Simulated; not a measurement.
MoW2C4: start and end of a relaxation

This trial cell of MoW2C4 was written down by chemical analogy (P4/mmm, No. 123). Its size is a guess.

start.cif

```cif
data_structure
_symmetry_space_group_name_H-M 'P4/mmm'
_symmetry_Int_Tables_number 123
_cell_length_a 4.4619
_cell_length_b 4.4619
_cell_length_c 4.4619
_cell_angle_alpha 90.000
_cell_angle_beta 90.000
_cell_angle_gamma 90.000
_cell_volume 88.83
loop_
_atom_site_label
_atom_site_type_symbol
_atom_site_symmetry_multiplicity
_atom_site_Wyckoff_symbol
_atom_site_fract_x
_atom_site_fract_y
_atom_site_fract_z
_atom_site_occupancy
Mo1 Mo 1 c 0.50000 0.50000 0.00000 1
W1 W 2 e 0.00000 0.50000 0.50000 1
C1 C 2 f 0.00000 0.50000 0.00000 1
C2 C 1 b 0.00000 0.00000 0.50000 1
C3 C 1 d 0.50000 0.50000 0.50000 1
```

Computed with DFT PBE, scalar-relativistic, plane waves, PAW. Cutoff 420 eV, Gaussian smearing, Γ-centred meshes. Cell and atoms relax first on a coarse mesh, the cell is then made exact in the group found at 0.06 to 0.08 Å, and last on a converged mesh; the steps can't lower the symmetry of their start. No spin polarisation.

end.cif

```cif
data_structure
_symmetry_space_group_name_H-M 'P4/mmm'
_symmetry_Int_Tables_number 123
_cell_length_a 4.2902
_cell_length_b 4.2902
_cell_length_c 4.2787
_cell_angle_alpha 90.000
_cell_angle_beta 90.000
_cell_angle_gamma 90.000
_cell_volume 78.75
loop_
_atom_site_label
_atom_site_type_symbol
_atom_site_symmetry_multiplicity
_atom_site_Wyckoff_symbol
_atom_site_fract_x
_atom_site_fract_y
_atom_site_fract_z
_atom_site_occupancy
Mo1 Mo 1 c 0.50000 0.50000 0.00000 1
W1 W 2 e 0.00000 0.50000 0.50000 1
C1 C 2 f 0.00000 0.50000 0.00000 1
C2 C 1 b 0.00000 0.00000 0.50000 1
C3 C 1 d 0.50000 0.50000 0.50000 1
```

The symmetry stays P4/mmm (No. 123). The volume per atom shrinks by 11.3 %, from 12.7 to 11.3 Å³. The shortest distance goes from 2.23 Å (Mo–C and W–C) to 2.14 Å (Mo–C and W–C).

- Volume per atom: 11.25 Å³
- Density: 10.79 g/cm³
- Energy over the elements: +0.56 eV/atom
- Gap on the 8×8×8 mesh of the 7-atom cell: 0 eV (a metal)

Energies over the elements count from the elements' standard structures at the same level, with no fitted energy shifts. A positive value: parting into the elements would lower its energy.

The last run used Gaussian smearing of 0.10 eV. These runs have no spin–orbit coupling, which can matter for W. The reference form of C is held partly by dispersion forces, which this level lacks. A later test with randomly moved atoms came back to the same energy, though modes that don't fit the test's cell weren't probed. Another cell of the same search, in Cmc2_1, lies 100 meV/atom lower, so this cell isn't the stable form at this level.

Wall time of the runs, where recorded: PBE single point (7 atoms), 11 s on one thread; PBE cell relaxation (3 runs, 7 to 14 atoms), 22 s to 2.2 min each on 1 to 4 threads. They ran on Intel Xeon at 2.7 GHz. Launch command of the longest: `dft run input.yaml --threads 4 --pin off --max-ram 10240MiB --backend cpu --events-out ev --progress --plain --runs-dir out`. Each time covers all that its run computed. The hosts were shared with other jobs. The program was a development build.
